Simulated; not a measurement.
Property card for Tb2Cl3

The calculation used an electronic-structure code, DFT PBE, scalar-relativistic, plane waves, PAW, and for the lanthanide a 4f-in-core norm-conserving potential.

Cutoff 690 eV; k points 14×14×14 on the computed 5-atom cell (Γ-centred); Gaussian smearing, width 0.10 eV; no spin polarisation.

The structure is relaxed at this level of theory with its symmetry kept, and needn't be the ground state of this composition.

Space group I4/mmm (No. 139), tetragonal, a = 3.887 Å, c = 15.530 Å. Tb has 6 Cl at 2.70–2.91 Å; Cl on a site of symmetry 4mm is surrounded by 5 Tb at 2.80–2.91 Å; Cl on a site of symmetry 4/mmm has 2 Tb at 2.70 Å.

- Volume per atom: 23.47 Å³
- Kohn–Sham band gap: none (metal)
- Density of states at the Fermi level: 2.0 states/eV per cell

Spin-orbit coupling is left out, which matters for the bands of heavy elements.

The cell was found from a structure generator's guess, not taken from experiment.

The lanthanide is trivalent by construction, without f bands, f moments or other valences.

Wall time of the runs with 5 atoms in the input, where recorded: PBE single point, 4.9 min; PBE cell relaxation, 11 min. They ran on one thread of Intel Xeon at 2.7 GHz. This isn't a like-for-like benchmark. The hosts were shared with other jobs. The program was a development build.
